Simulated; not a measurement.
A plane-wave DFT run (scalar-relativistic PAW potentials unless the input names others): input and command.

```yaml
crystal:
  lattice:
    - [0.0, 3.6328265802, 3.6328265802]
    - [3.6328265802, 0.0, 3.6328265802]
    - [3.6328265802, 3.6328265802, 0.0]
  atoms:
    - { symbol: Rb, position: [0.0, 0.0, 0.0] }
    - { symbol: Al, position: [0.5, 0.5, 0.5] }
    - { symbol: Al, position: [0.25, 0.25, 0.25] }
    - { symbol: Al, position: [0.75, 0.75, 0.75] }
basis:
  ecutwfc: 420
kpoints:
  mp_grid: { grid: [12, 12, 12] }
hamiltonian:
  xc: pbe
  pseudopotentials: { kind: nc, accuracy: standard }
scf:
  occupations: { method: gaussian, width: 0.1 }
  eigensolver: { kind: davidson }
output:
  forces: true
  eigenvalues: true
  stress: true
```

```bash
dft run input.yaml --threads 1 --pin off --max-ram 2560MiB --backend cpu --events-out ev --progress --plain --runs-dir out
```

Abridged log:
```
Warning: basis.ecutwfc = 420 eV is below the records' recommended 630 eV, and the density's cutoff is lower with it unless basis.ecutrho_ratio is high enough to keep the records' density cutoff: compare with a run at a higher cutoff
Basis set: ecut = 420 eV, 1893 PW (Γ), exchange–correlation on 72×72×72 points (8 copies of the dense FFT grid, shifted against one another)
Bands: 13, of which v1, the nominal top of the filled ones, is band 9 counted from 1 (8 counted from 0)
Symmetry: 48 space group operations
k-points: 72 of 1728
SCF iter   1: F=—  HF=-921.588899 eV  |F-HF|=—  |Δ(HF+E_count)|=         —  Δρ=1.53e-2  dr2=2.53e-1  ethr=1.00e-1  ⟨swp⟩=4.4  Hψ=3053  notcnv=0
SCF iter   2: F=—  HF=-921.618446 eV  |F-HF|=—  |Δ(HF+E_count)|=   2.95e-2  Δρ=9.77e-3  dr2=1.07e-1  ethr=1.41e-3  ⟨swp⟩=4.8  Hψ=2712  notcnv=0  defer=22
SCF iter   3: F=—  HF=-921.596634 eV  |F-HF|=—  |Δ(HF+E_count)|=   2.18e-2  Δρ=8.35e-4  dr2=5.50e-4  ethr=3.82e-6  ⟨swp⟩=4.8  Hψ=4619  notcnv=0  defer=10
SCF iter   4: F=—  HF=-921.596513 eV  |F-HF|=—  |Δ(HF+E_count)|=   1.21e-4  Δρ=3.10e-4  dr2=6.01e-5  ethr=3.06e-6  ⟨swp⟩=2.1  Hψ=1631  notcnv=0  defer=7
SCF iter   5: F=—  HF=-921.596527 eV  |F-HF|=—  |Δ(HF+E_count)|=   1.32e-5  Δρ=3.80e-5  dr2=2.01e-6  ethr=3.34e-7  ⟨swp⟩=3.3  Hψ=2003  notcnv=0  defer=3
SCF iter   6: F=—  HF=-921.596527 eV  |F-HF|=—  |Δ(HF+E_count)|=   1.70e-7  Δρ=1.72e-5  dr2=3.47e-7  ethr=1.11e-8  ⟨swp⟩=3.9  Hψ=2131  notcnv=0  defer=2
SCF iter   7: F=-921.596527 eV  HF=-921.596527 eV  |F-HF|=1.26e-8  |Δ(HF+E_count)|=   4.29e-8  Δρ=3.25e-6  dr2=2.14e-8  ethr=1.93e-9  ⟨swp⟩=2.6  Hψ=1672  notcnv=0  defer=1
the search or the solves at the SCF's close seem to have found levels that the self-consistency loop had missed (the run counts 5). By its estimate they hold under 1e-12 electrons; where the run keeps them, the occupations were computed again with them
SCF 1 converged in 7 iterations: F = -921.596527 eV  dr2 = 2.14e-8
  Residual-converged pass: ⟨swp⟩=4.4  Hψ=2660  notcnv=0  max |occ|·‖R‖ = 6.7e-6 eV (tolerance 6.7e-6 eV) dr2=1.79e-8  max |Δocc| = 4.9e-9
SCF converged after 7 iterations
Free energy (F): -921.596527 eV
Harris-Foulkes:  -921.596527 eV  (|F-HF|=1.26e-8)
Internal energy: -921.590192 eV  (E = F + TS)
E sigma→0 (E₀):  -921.593359 eV
Entropy (-TS):   -0.006335 eV (-1.584 meV/atom)
Fermi energy:    6.224053 eV
--- Forces (eV/Å), atoms counted from 1 ---
  atom   1  Rb     0.00000000     0.00000000     0.00000000
  atom   2  Al     0.00000000     0.00000000     0.00000000
  atom   3  Al     0.00000000     0.00000000     0.00000000
  atom   4  Al     0.00000000     0.00000000     0.00000000
--- Stress (GPa, compression-positive) ---
       -0.060586       0.000000       0.000000
        0.000000      -0.060586       0.000000
        0.000000       0.000000      -0.060586
  P = ⅓ Tr σ = -0.0606 GPa (-0.606 kbar)
```

Apart from outputs, empty bands and the relaxation, which only the reference makes, the input differs from a reference run on usual settings in hamiltonian.pseudopotentials: not typed → {"kind": "nc", "accuracy": "standard"}; scf.eigensolver.kind: not typed → "davidson". The reference, at the same geometry, ended its own course with pressure 0.01 GPa, largest force 0.000 eV/Å, no gap on the mesh. This run converged in 7 SCF iterations with a total energy on another zero, pressure -0.06 GPa, largest force 0.000 eV/Å, no gap on the mesh. Its cutoff is looser than usual. The Hamiltonian differs as well, so the change in the result can't be put down to that alone.

The run took 8.4 s on 1 thread of Arm Neoverse V1, with other jobs on the host, peak memory 0.31 GiB.